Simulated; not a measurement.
# MoSe2 (1T (CdI2) bulk type): maximally localised Wannier functions, part 2 of 3

Where do the localised orbitals of MoSe2 (1T (CdI2) bulk type) sit, how far are they spread, and how do the settings change that? Plan: PBE, anion s p, 6×6×4; PBE, anion s p, 6×6×2; PBE, anion s p, 12×12×4; PBE, anion p, 6×6×4; PBE, metal d and anion p, 6×6×4; PBE, metal d and anion p, disentangled, 6×6×4; PBE, metal d, 6×6×4; r2SCAN, anion s p, 6×6×4; r2SCAN, metal d, 6×6×4 (level, trial orbitals, Wannier mesh).

Plane waves, PAW; no spin polarisation. The steps go on from the part before.

### 6 PBE, metal d and anion p, 6×6×4

input.yaml

```yaml
crystal:
  lattice:
    - [3.3028517917, 0.0, 0.0]
    - [-1.6514258959, 2.8603535566, 0.0]
    - [0.0, 0.0, 6.5200580396]
  atoms:
    - { symbol: Mo, position: [0.0, 0.0, 0.0] }
    - { symbol: Se, position: [0.3333333333, 0.6666666667, 0.2584225786] }
    - { symbol: Se, position: [0.6666666667, 0.3333333333, 0.7415774214] }
kpoints:
  mp_grid: { grid: [9, 9, 4] }
  band_path:
    path:
      - [[0.0, 0.0, 0.0], [0.5, 9.406058094373e-17, -6.98875625173e-33], [0.3333333333333, 0.3333333333333, -6.43955222393e-33], [0.0, 0.0, 0.0], [-5.000177425862e-51, 2.812929693204e-50, 0.5], [0.5, 9.406058094373e-17, 0.5], [0.3333333333333, 0.3333333333333, 0.5], [-5.000177425862e-51, 2.812929693204e-50, 0.5]]
      - [[0.5, 9.406058094373e-17, 0.5], [0.5, 9.406058094373e-17, -6.98875625173e-33]]
      - [[0.3333333333333, 0.3333333333333, 0.5], [0.3333333333333, 0.3333333333333, -6.43955222393e-33]]
    npoints: 10
hamiltonian:
  xc: pbe
scf:
  occupations: { method: fermi_dirac, width: 0.02 }
  n_extra_bands: 6
output:
  forces: false
  stress: false
  eigenvalues: true
  wannier:
    kmesh: [6, 6, 4]
    projections: [{ species: Mo, l: d, shell: 4 }, { species: Se, l: p, shell: 4 }]
    minimise: true
    write_hr: true
    conv_tol: 1.0e-08
    max_iter: 3000
  write_density: true
  write_potential: true
  elf: true
  volumetric_format: npy
```

Started as:

```
$ dft run input.yaml --threads 4 --pin off --max-ram 3686MiB --backend cpu --events-out ev --progress --plain --runs-dir out
```

Log:

```text
Warning: RAYON_NUM_THREADS=4 ignored (pool sized by the plan → 4); use --threads N
scf.n_extra_bands = 6 over 23 filled bands (N_el = 46.0): the run solves 29 bands
Engine: dft, aarch64-unknown-linux-gnu
Pseudopotentials: kind: paw
Pseudopotential: Mo, paw, valence charge 14, recommended cutoff 420 eV (normal), Mo.paw
Pseudopotential: Se, paw, valence charge 16, recommended cutoff 420 eV (normal), Se.paw
Functional definition: PBE
  parameter kappa = 0.804
  parameter beta = 0.06672455060314922
  exchange = pbe_x(kappa = kappa, mu = beta*pi^2/3)
  correlation = pbe_c(beta = beta)
Crystal: 3 atoms, lattice volume = 61.597 Å³
Basis set: ecut = 420 eV, 1245 PW (Γ)
Bands: 29, of which v1, the nominal top of the filled ones, is band 23 counted from 1 (22 counted from 0)
Symmetry: 12 space group operations
Space group: P-3m1 (ITA 164), of the structure as read, at distance tolerance 3.9e-5 Å
k-points: 43 of 324
Non-local potential: Mo, projectors of the file, l = 0: 3, l = 1: 2, l = 2: 2, l = 3: 1
Non-local potential: Se, projectors of the file, l = 0: 2, l = 1: 2, l = 2: 3, l = 3: 1
PAW form: soft (Blöchl's): semilocal exchange-correlation on the pseudo side does not see the compensation charge
PAW one-centre angular grid: Mo, 590 points (default); XC on 64 Gauss nodes
PAW one-centre angular grid: Se, 590 points (default); XC on 64 Gauss nodes
Initial density: superposition of atomic densities (neutral atoms: chi_scale 0, normalization atom), corrected by the library's trained network
Initial wavefunctions: pseudopotential atomic-orbital guess
Functional: x = pbe(κ = 0.804, μ = 0.2195149727645171), c = pbe(β = 0.06672455060314922)
SCF iter   1: F=—  HF=-15895.496300 eV  |F-HF|=—  |Δ(HF+E_count)|=         —  Δρ=3.67e-3  dr2=7.45e-3  ethr=1.77e-3  ⟨swp⟩=6.3  Hψ=5048  notcnv=0
preconditioner: auto → LDOS  [insulator: Δε(μ)=0.057 eV  Ē_g=9.163 eV  σ=0.020 eV  W_gap=0.59  n_scr=22 (ndim 8)  ℏωp=20.1 eV  f_vac=0.040  D(μ)=1.25/eV (n_scr^D=2)  ε∞_Penn≈5.8  β→1.0]
SCF iter   2: F=—  HF=-15895.498024 eV  |F-HF|=—  |Δ(HF+E_count)|=   1.72e-3  Δρ=1.38e-3  dr2=2.34e-3  ethr=1.62e-5  ⟨swp⟩=2.1  Hψ=2262  notcnv=0  defer=51
SCF iter   3: F=—  HF=-15895.497600 eV  |F-HF|=—  |Δ(HF+E_count)|=   4.24e-4  Δρ=2.39e-4  dr2=5.64e-5  ethr=5.09e-6  ⟨swp⟩=2.0  Hψ=1699  notcnv=0  defer=51
SCF iter   4: F=—  HF=-15895.497599 eV  |F-HF|=—  |Δ(HF+E_count)|=   7.80e-7  Δρ=7.60e-5  dr2=3.81e-6  ethr=1.23e-7  ⟨swp⟩=2.2  Hψ=1746  notcnv=0  defer=51
iter 5 did not close the SCF: its close was put off for the readings that it lacked (scf_convergence_deferred on its scf_iter line)
SCF iter   5: F=-15895.497599 eV  HF=-15895.497599 eV  |F-HF|=8.33e-8  |Δ(HF+E_count)|=   7.61e-8  Δρ=1.40e-5  dr2=7.26e-8  ethr=8.29e-9  ⟨swp⟩=2.1  Hψ=1629  notcnv=0  defer=51
SCF iter   6: F=-15895.497599 eV  HF=-15895.497599 eV  |F-HF|=3.55e-9  |Δ(HF+E_count)|=   9.37e-8  Δρ=3.14e-6  dr2=3.54e-9  ethr=1.58e-10  ⟨swp⟩=4.7  Hψ=3922  notcnv=0
SCF 1 converged in 6 iterations: F = -15895.497599 eV  dr2 = 3.54e-9
NSCF: frozen V_eff on 93 k-points
NSCF: frozen V_eff on 27 k-points
the Wannier pass solved 27 of the 144 points of its mesh, and has the states at the others by symmetry: states obtained by the crystal's operations at points that were solved too leave a residual of 1.09e-12 eV (read by the count's bands and the next), within 1.11e-5 eV
NSCF: frozen V_eff on 27 k-points
the Wannier pass solved 27 of the 144 points of its mesh, and has the states at the others by symmetry: states obtained by the crystal's operations at points that were solved too leave a residual of 1.10e-12 eV (read by the count's bands and the next), within 1.11e-5 eV
SCF converged after 6 iterations
Free energy (F): -15895.497599 eV
Harris-Foulkes:  -15895.497599 eV  (|F-HF|=3.55e-9)
Internal energy: -15895.495937 eV  (E = F + TS)
E sigma→0 (E₀):  -15895.496768 eV
Entropy (-TS):   -0.001663 eV (-0.554 meV/atom)
Fermi energy:    12.579566 eV
--- Per-component energies (eV) ---
  E_band       = -826.747785
  E_kinetic    = 678.840894
  E_local      = -5923.427467  (includes V_loc(G=0)·N_el)
  E_nonlocal   = -1047.263416
  E_hartree    = 2799.114939
  E_xc         = -392.365678
  E_vxc        = -426.040738  (∫ρ·V_xc dr)
  E_paw        = -7024.486207  (= ΣΔE_a)
  E_vpaw       = 292.915798  (= ΣTr[D̂ρ^β])
  E_aug_tail   = -0.001126  (compensation charges beyond the density's cutoff)
  E_ewald      = -4985.907876
  E_smearing   = -0.001663  (= −TS)
  E_closure    = 0.000000  (closes the sum)
  Σ components = -15895.497599   (vs F -15895.497599, Δ=0.00e0)
--- Band table (eV; the first three rows and the last of 43) ---
  k-point 0: bands = ["-49.0627", "-35.6647", "-35.6647", "-35.6644", "-35.6644", "-35.6235", "-35.6235", "-35.6233", "-35.6233", "-35.6058", "-35.6053", "-23.1455", "-23.0722", "-23.0722", "-2.5674", "-1.3378", "5.8420", "9.2830", "9.2830", "10.9954", "11.0308", "11.7296", "11.7296", "12.9704", "12.9704", "15.7086", "15.7086", "17.9933", "18.5860"]
  k-point 1: bands = ["-49.0627", "-35.6647", "-35.6647", "-35.6644", "-35.6644", "-35.6235", "-35.6235", "-35.6233", "-35.6233", "-35.6058", "-35.6054", "-23.1455", "-23.0722", "-23.0722", "-2.4534", "-1.5138", "6.2683", "9.2919", "9.2919", "9.6062", "11.7266", "11.7266", "11.8856", "12.9022", "12.9022", "15.8290", "15.8290", "18.5092", "18.9281"]
  k-point 2: bands = ["-49.0627", "-35.6647", "-35.6647", "-35.6644", "-35.6644", "-35.6235", "-35.6235", "-35.6232", "-35.6232", "-35.6056", "-35.6056", "-23.1456", "-23.0722", "-23.0722", "-2.2777", "-1.7489", "6.9283", "8.5935", "9.3009", "9.3009", "11.7236", "11.7236", "12.1370", "12.8378", "12.8378", "15.9480", "15.9480", "18.7671", "19.8277"]
  k-point 42: bands = ["-49.0373", "-35.6627", "-35.6619", "-35.6619", "-35.6617", "-35.6249", "-35.6247", "-35.6247", "-35.6232", "-35.6033", "-35.6033", "-23.2471", "-23.2471", "-23.0826", "-0.4017", "-0.4017", "7.1921", "7.1921", "7.3926", "8.5158", "8.8614", "8.8614", "12.6248", "12.6248", "13.3126", "15.9832", "15.9832", "19.5470", "19.5470"]
Wannier search: line search 1 of at most 3000: gauge-dependent spread (as the search counts it) 1.1822750 Å², largest recent change 2.9e-1 Å² and fall left 4.7e-4 Å² against conv_tol 1.0e-8 Å², 0 stops escaped
WARN: <dir> 916 periodic images of 910 elements of H(R) lie 4.88e-4 to 1.95e-3 Å beyond their element's nearest image, near the 9.77e-4 Å window within which an element is shared among its images; whether they share it moves the interpolated H(k) by 3.5e-2 eV (Frobenius norm, root mean square over the Brillouin zone); at the model's own mesh points H(k) does not change
```

Wall time 4.6 s (4 threads of Arm Neoverse V2, shared host); peak memory 0.43 GiB.

wannier.win names the bands that the functions span: 17-25, combinations of 26-28 (counted from 1; 23 are filled by count, though the bands overlap). Combinations are drawn from entangled bands, so such a model needn't follow any one band.

The head of wannier.spreads.toml:

```toml
omega_i_ang2 = 19.462791056307857
omega_d_ang2 = 0.0059364515844874885
omega_od_ang2 = 1.1526411186582055
omega_total_ang2 = 20.62136862655055
least_projectability = 0.43282660979324195
b_vectors_match_mmn = true
n_iter = 61
converged = true
rejected_fitted_steps = 1
```

The functions (centres in Å, on-site energies from the highest level of the last filled band):

```tsv
n	x	y	z	spread (Å²)	on-site (eV)	nearest atoms	distance (Å)
1	0.000	0.000	0.000	1.454	-1.635	Mo1	0.00
2	0.000	0.000	0.000	2.069	-0.403	Mo1	0.00
3	0.000	0.000	0.000	2.069	-0.404	Mo1	0.00
4	0.000	0.000	0.000	1.454	-1.636	Mo1	0.00
5	0.000	0.000	0.000	1.451	-1.643	Mo1	0.00
6	0.001	1.907	1.736	2.206	-3.330	Se2	0.05
7	-0.002	1.908	1.646	1.929	-2.991	Se2	0.04
8	0.001	1.905	1.646	1.928	-2.992	Se2	0.04
9	1.653	0.953	4.784	2.206	-3.330	Se3	0.05
10	1.649	0.952	4.874	1.929	-2.990	Se3	0.04
11	1.652	0.955	4.874	1.928	-2.993	Se3	0.04
```

The largest hoppings ⟨m, 0|H|n, R⟩, one of each Hermitian pair (signs follow the phases of the functions):

```tsv
m	n	R	distance (Å)	t (eV)
7	2	0 1 0	2.52	1.353
11	3	1 1 1	2.52	-1.304
3	8	0 0 0	2.52	1.259
6	2	0 1 0	2.58	1.112
11	2	1 0 1	2.52	1.109
10	3	0 0 1	2.52	-1.096
9	2	1 0 1	2.58	-1.080
9	3	1 1 1	2.58	-1.065
```

Interpolated bands at the corners of the path, eV from the highest level of the last filled band (the lowest 3 left out):

```tsv
point	e4	e5	e6	e7	e8	e9	e10	e11
Γ	-2.23	-2.19	-1.50	-1.50	-0.25	-0.25	2.48	2.48
M	-4.20	-3.95	-2.52	-2.08	0.23	0.72	2.53	2.77
K	-4.40	-4.40	-4.20	0.00	0.00	0.04	1.72	1.72
Γ	-2.23	-2.19	-1.50	-1.50	-0.25	-0.25	2.48	2.48
A	-3.92	-1.50	-1.50	-1.09	-0.39	-0.39	2.72	2.72
L	-4.29	-2.95	-2.87	-1.80	0.23	0.84	2.28	3.59
H	-4.71	-4.36	-4.36	-0.60	-0.60	0.09	2.76	2.76
A	-3.92	-1.50	-1.50	-1.09	-0.39	-0.39	2.72	2.72
L	-4.29	-2.95	-2.87	-1.80	0.23	0.84	2.28	3.59
M	-4.20	-3.95	-2.52	-2.08	0.23	0.72	2.53	2.77
H	-4.71	-4.36	-4.36	-0.60	-0.60	0.09	2.76	2.76
K	-4.40	-4.40	-4.20	0.00	0.00	0.04	1.72	1.72
```

Along the path each interpolated band stays within 0.02, 0.03, 0.02, 0.05, 0.04, 0.02, 0.02, 0.02, 0.04, 0.09, 0.30 eV of the nearest computed level, from the lowest band up.

### 7 PBE, metal d and anion p, disentangled, 6×6×4

input.yaml: that of step 6 with these lines changed.

```diff
@@ -21,3 +21,3 @@
   occupations: { method: fermi_dirac, width: 0.02 }
-  n_extra_bands: 6
+  n_extra_bands: 11
 output:
@@ -33,5 +33,2 @@
     max_iter: 3000
-  write_density: true
-  write_potential: true
-  elf: true
-  volumetric_format: npy
+    disentanglement: { window: [3.22, 22.22], frozen_window: [7.22, 14.22] }
```

Started as:

```
$ dft run input.yaml --threads 4 --pin off --max-ram 3686MiB --backend cpu --events-out ev --progress --plain --runs-dir out
```

Log:

```text
Warning: RAYON_NUM_THREADS=4 ignored (pool sized by the plan → 4); use --threads N
scf.n_extra_bands = 11 over 23 filled bands (N_el = 46.0): the run solves 34 bands
[... 9 set-up lines as earlier in the session ...]
Crystal: 3 atoms, lattice volume = 61.597 Å³
Basis set: ecut = 420 eV, 1245 PW (Γ)
Bands: 34, of which v1, the nominal top of the filled ones, is band 23 counted from 1 (22 counted from 0)
[... 2 set-up lines as earlier in the session ...]
k-points: 43 of 324
[... 8 set-up lines as earlier in the session ...]
SCF iter   1: F=—  HF=-15895.496498 eV  |F-HF|=—  |Δ(HF+E_count)|=         —  Δρ=3.67e-3  dr2=7.58e-3  ethr=1.77e-3  ⟨swp⟩=6.0  Hψ=6255  notcnv=0  defer=7
preconditioner: auto → LDOS  [insulator: Δε(μ)=0.057 eV  Ē_g=12.177 eV  σ=0.020 eV  W_gap=0.59  n_scr=22 (ndim 8)  ℏωp=20.1 eV  f_vac=0.040  D(μ)=1.25/eV (n_scr^D=2)  ε∞_Penn≈3.7  β→1.0]
SCF iter   2: F=—  HF=-15895.498055 eV  |F-HF|=—  |Δ(HF+E_count)|=   1.56e-3  Δρ=1.39e-3  dr2=2.52e-3  ethr=1.65e-5  ⟨swp⟩=2.0  Hψ=2532  notcnv=0  defer=202
SCF iter   3: F=—  HF=-15895.497599 eV  |F-HF|=—  |Δ(HF+E_count)|=   4.55e-4  Δρ=2.40e-4  dr2=5.58e-5  ethr=5.47e-6  ⟨swp⟩=2.0  Hψ=1792  notcnv=0  defer=202
SCF iter   4: F=—  HF=-15895.497599 eV  |F-HF|=—  |Δ(HF+E_count)|=   1.16e-7  Δρ=7.50e-5  dr2=3.62e-6  ethr=1.21e-7  ⟨swp⟩=2.2  Hψ=1789  notcnv=0  defer=202
iter 5 did not close the SCF: its close was put off for the readings that it lacked (scf_convergence_deferred on its scf_iter line)
SCF iter   5: F=-15895.497599 eV  HF=-15895.497599 eV  |F-HF|=7.98e-8  |Δ(HF+E_count)|=  3.64e-10  Δρ=1.38e-5  dr2=7.01e-8  ethr=7.87e-9  ⟨swp⟩=2.2  Hψ=1794  notcnv=0  defer=202
SCF iter   6: F=-15895.497599 eV  HF=-15895.497599 eV  |F-HF|=3.11e-9  |Δ(HF+E_count)|=   8.98e-8  Δρ=3.10e-6  dr2=3.45e-9  ethr=1.52e-10  ⟨swp⟩=5.9  Hψ=5548  notcnv=0
SCF 1 converged in 6 iterations: F = -15895.497599 eV  dr2 = 3.45e-9
NSCF: frozen V_eff on 93 k-points
NSCF: frozen V_eff on 27 k-points
the Wannier pass solved 27 of the 144 points of its mesh, and has the states at the others by symmetry: states obtained by the crystal's operations at points that were solved too leave a residual of 1.07e-12 eV (read by the count's bands and the next), within 1.11e-5 eV
NSCF: frozen V_eff on 27 k-points
the Wannier pass solved 27 of the 144 points of its mesh, and has the states at the others by symmetry: states obtained by the crystal's operations at points that were solved too leave a residual of 1.14e-12 eV (read by the count's bands and the next), within 1.11e-5 eV
SCF converged after 6 iterations
Free energy (F): -15895.497599 eV
Harris-Foulkes:  -15895.497599 eV  (|F-HF|=3.11e-9)
Internal energy: -15895.495937 eV  (E = F + TS)
E sigma→0 (E₀):  -15895.496768 eV
Entropy (-TS):   -0.001663 eV (-0.554 meV/atom)
Fermi energy:    12.579566 eV
--- Per-component energies (eV) ---
  E_band       = -826.747884
  E_kinetic    = 678.840889
  E_local      = -5923.427466  (includes V_loc(G=0)·N_el)
  E_nonlocal   = -1047.263480
  E_hartree    = 2799.114952
  E_xc         = -392.365683
  E_vxc        = -426.040743  (∫ρ·V_xc dr)
  E_paw        = -7024.486147  (= ΣΔE_a)
  E_vpaw       = 292.915813  (= ΣTr[D̂ρ^β])
  E_aug_tail   = -0.001126  (compensation charges beyond the density's cutoff)
  E_ewald      = -4985.907876
  E_smearing   = -0.001663  (= −TS)
  E_closure    = -0.000000  (closes the sum)
  Σ components = -15895.497599   (vs F -15895.497599, Δ=0.00e0)
--- Band table (eV; the first three rows and the last of 43) ---
  k-point 0: bands = ["-49.0627", "-35.6647", "-35.6647", "-35.6644", "-35.6644", "-35.6235", "-35.6235", "-35.6233", "-35.6233", "-35.6059", "-35.6053", "-23.1455", "-23.0722", "-23.0722", "-2.5674", "-1.3378", "5.8420", "9.2830", "9.2830", "10.9954", "11.0308", "11.7296", "11.7296", "12.9704", "12.9704", "15.7086", "15.7086", "17.9933", "18.5860", "22.2964", "22.2964", "22.7685", "24.1971", "25.3439"]
  k-point 1: bands = ["-49.0627", "-35.6647", "-35.6647", "-35.6644", "-35.6644", "-35.6235", "-35.6235", "-35.6233", "-35.6233", "-35.6058", "-35.6054", "-23.1455", "-23.0722", "-23.0722", "-2.4534", "-1.5138", "6.2683", "9.2919", "9.2919", "9.6062", "11.7266", "11.7266", "11.8856", "12.9022", "12.9022", "15.8290", "15.8290", "18.5092", "18.9281", "22.0868", "22.3821", "22.3821", "24.0941", "24.4989"]
  k-point 2: bands = ["-49.0627", "-35.6647", "-35.6647", "-35.6644", "-35.6644", "-35.6235", "-35.6235", "-35.6232", "-35.6232", "-35.6056", "-35.6056", "-23.1456", "-23.0722", "-23.0722", "-2.2777", "-1.7489", "6.9283", "8.5935", "9.3009", "9.3009", "11.7236", "11.7236", "12.1370", "12.8378", "12.8378", "15.9480", "15.9480", "18.7671", "19.8277", "21.6888", "22.4553", "22.4553", "22.7990", "24.2461"]
  k-point 42: bands = ["-49.0373", "-35.6627", "-35.6619", "-35.6619", "-35.6617", "-35.6249", "-35.6247", "-35.6247", "-35.6232", "-35.6033", "-35.6033", "-23.2471", "-23.2471", "-23.0826", "-0.4017", "-0.4017", "7.1921", "7.1921", "7.3926", "8.5158", "8.8614", "8.8614", "12.6248", "12.6248", "13.3126", "15.9832", "15.9832", "19.5470", "19.5470", "19.7438", "20.1155", "24.1830", "24.1830", "24.6729"]
Wannier search: line search 1 of at most 3000: gauge-dependent spread (as the search counts it) 0.8455186 Å², largest recent change 2.7e-1 Å² and fall left 2.0e-4 Å² against conv_tol 1.0e-8 Å², 0 stops escaped
```

Run time: 6 s. Hardware: 4 threads of Arm Neoverse V2, shared host; peak memory 0.44 GiB.

wannier.win, as written (k points left out):

```
! dft wannier90 interface
! projections by site (counted from 0) and shell: 0 4D, 1 4P, 2 4P
! states of the run's bands (counted from 1): 1-33
num_bands = 33
num_wann  = 11
num_iter  = 2000
conv_tol = 1e-8
conv_window = 5
dis_win_min = 3.22
dis_win_max = 22.22
dis_froz_min = 7.22
dis_froz_max = 14.22
dis_num_iter = 10000
guiding_centres = true
write_hr = true

begin unit_cell_cart
Ang
  3.3028517917305136  2.886750938717406e-11  0.0
  -1.6514258958902568  2.860353556559141  0.0
  0.0  0.0  6.5200580396
end unit_cell_cart

begin atoms_frac
Mo  0.0  0.0  0.0
Se  0.3333333333333333  0.6666666666666666  0.2584225786
Se  0.6666666666666666  0.3333333333333333  0.7415774214
end atoms_frac

mp_grid = 6 6 4
```

The windows are typed on the program's own energy scale, on which the last band filled by count tops at 13.22 eV (the bands overlap, so it is not filled everywhere).

The head of wannier.spreads.toml:

```toml
omega_i_ang2 = 17.806472741700738
omega_d_ang2 = 0.0011502480332700254
omega_od_ang2 = 0.8244503275388204
omega_total_ang2 = 18.632073317272827
least_projectability = 0.5459931794750249
b_vectors_match_mmn = true
n_iter = 24
converged = true
rejected_fitted_steps = 0
dis_converged = true
dis_n_iter = 96
dis_n_moved = 0
dis_level_miss = 0.00206142966416203
```

The functions (centres in Å, on-site energies from the highest level of the last filled band):

```tsv
n	x	y	z	spread (Å²)	on-site (eV)	nearest atoms	distance (Å)
1	0.000	0.000	0.000	1.474	-1.606	Mo1	0.00
2	0.000	0.000	0.000	1.521	-0.332	Mo1	0.00
3	0.000	0.000	0.000	1.522	-0.328	Mo1	0.00
4	0.000	0.000	0.000	1.474	-1.602	Mo1	0.00
5	0.000	0.000	0.000	1.474	-1.606	Mo1	0.00
6	0.000	1.909	1.748	1.935	-3.314	Se2	0.06
7	0.000	1.912	1.650	1.824	-2.987	Se2	0.04
8	0.000	1.900	1.650	1.824	-2.985	Se2	0.04
9	1.651	0.951	4.772	1.935	-3.314	Se3	0.06
10	1.651	0.949	4.871	1.824	-2.987	Se3	0.04
11	1.651	0.960	4.870	1.824	-2.985	Se3	0.04
```

The largest hoppings ⟨m, 0|H|n, R⟩, one of each Hermitian pair (signs follow the phases of the functions):

```tsv
m	n	R	distance (Å)	t (eV)
3	8	0 0 0	2.52	1.449
11	3	1 1 1	2.52	-1.449
3	6	0 0 0	2.59	1.109
9	3	1 1 1	2.59	-1.109
10	2	1 0 1	2.52	-1.047
7	2	0 1 0	2.52	1.047
7	2	1 1 0	2.52	1.014
10	2	0 0 1	2.52	-1.014
10	10	1 0 0	3.30	0.987
7	7	1 0 0	3.30	0.987
9	2	1 0 1	2.59	-0.921
6	2	0 1 0	2.59	0.921
6	2	1 1 0	2.59	-0.896
9	2	0 0 1	2.59	0.896
```

Interpolated bands at the corners of the path, eV from the highest level of the last filled band (the lowest 3 left out):

```tsv
point	e4	e5	e6	e7	e8	e9	e10	e11
Γ	-2.23	-2.19	-1.50	-1.50	-0.25	-0.25	2.48	2.48
M	-4.20	-3.95	-2.52	-2.08	0.23	0.72	2.77	3.33
K	-4.40	-4.40	-4.20	0.00	0.00	0.04	1.74	1.74
Γ	-2.23	-2.19	-1.50	-1.50	-0.25	-0.25	2.48	2.48
A	-3.92	-1.50	-1.50	-1.09	-0.39	-0.39	2.72	2.72
L	-4.29	-2.95	-2.87	-1.80	0.23	0.84	2.28	3.62
H	-4.71	-4.36	-4.36	-0.60	-0.60	0.09	2.79	2.79
A	-3.92	-1.50	-1.50	-1.09	-0.39	-0.39	2.72	2.72
L	-4.29	-2.95	-2.87	-1.80	0.23	0.84	2.28	3.62
M	-4.20	-3.95	-2.52	-2.08	0.23	0.72	2.77	3.33
H	-4.71	-4.36	-4.36	-0.60	-0.60	0.09	2.79	2.79
K	-4.40	-4.40	-4.20	0.00	0.00	0.04	1.74	1.74
```

Along the path each interpolated band stays within 0.04, 0.01, 0.02, 0.02, 0.02, 0.02, 0.01, 0.03, 0.04, 0.28, 0.74 eV of the nearest computed level, from the lowest band up; bands outside the frozen window needn't match, and between the mesh's points a coarse mesh lets the others stray too.

(Part 2 of 3 ends here.)
